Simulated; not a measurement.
Elements on the sites of an ideal rock salt lattice, at a guessed lattice constant:

```
CELL_PARAMETERS angstrom
-4.55935 4.55935 0.00000
-4.55935 0.00000 4.55935
0.00000 4.55935 4.55935
ATOMIC_POSITIONS crystal
N 0.75000 0.75000 0.75000
N 0.25000 0.75000 0.75000
N 0.75000 0.25000 0.75000
N 0.75000 0.75000 0.25000
N 0.25000 0.25000 0.75000
N 0.25000 0.75000 0.25000
N 0.75000 0.25000 0.25000
N 0.25000 0.25000 0.25000
Sc 0.00000 0.00000 0.00000
Sc 0.50000 0.00000 0.00000
Sc 0.00000 0.50000 0.00000
Sc 0.00000 0.00000 0.50000
Sc 0.50000 0.50000 0.00000
Sc 0.50000 0.00000 0.50000
Sc 0.50000 0.50000 0.50000
Ti 0.00000 0.50000 0.50000
```

Cell and atoms were relaxed without symmetry on coarser meshes and computed once more. Level of theory: DFT PBE, scalar-relativistic, plane waves, PAW.

Plane waves to 420 eV, a k mesh through Γ of 7×7×7 on the computed 16-atom cell and Gaussian smearing (0.10 eV); no spin polarisation.

The relaxation ran on 3×3×3 k points with a smearing of 0.1 eV, from sites shaken by 0.02 Å.

Q: What does the relaxation give?

A: A volume of 11.17 Å³/atom and no gap on the mesh. It lies 1.89 eV/atom below the elements' standard states (static lattices, no corrections for gases). The atoms leave their sites by 0.03 Å (root mean square) and 0.05 Å at most, and the cell stretches by up to 0.0 % at fixed volume.

```
N Sc Ti
1.0
    -4.47018    4.47066    0.00000
    -4.47018    0.00000    4.47047
     0.00000    4.47066    4.47047
N Sc Ti
8 7 1
Direct
  0.75527 0.74379 0.74533
  0.24937 0.74968 0.75123
  0.75528 0.25558 0.74534
  0.75529 0.74376 0.25715
  0.24349 0.25556 0.74535
  0.24348 0.74377 0.25713
  0.74936 0.24968 0.25123
  0.24347 0.25558 0.25713
  0.99939 0.99969 0.00122
  0.49938 0.99968 0.00123
  0.99939 0.49968 0.00122
  0.99939 0.99968 0.50123
  0.49939 0.49968 0.00123
  0.49939 0.99968 0.50123
  0.49938 0.49967 0.50124
  0.99937 0.49969 0.50120
```

Cost: 2 runs of about 6.9 core-minutes in all (earlier runs that led there not counted), on Arm Neoverse V1 (shared hosts).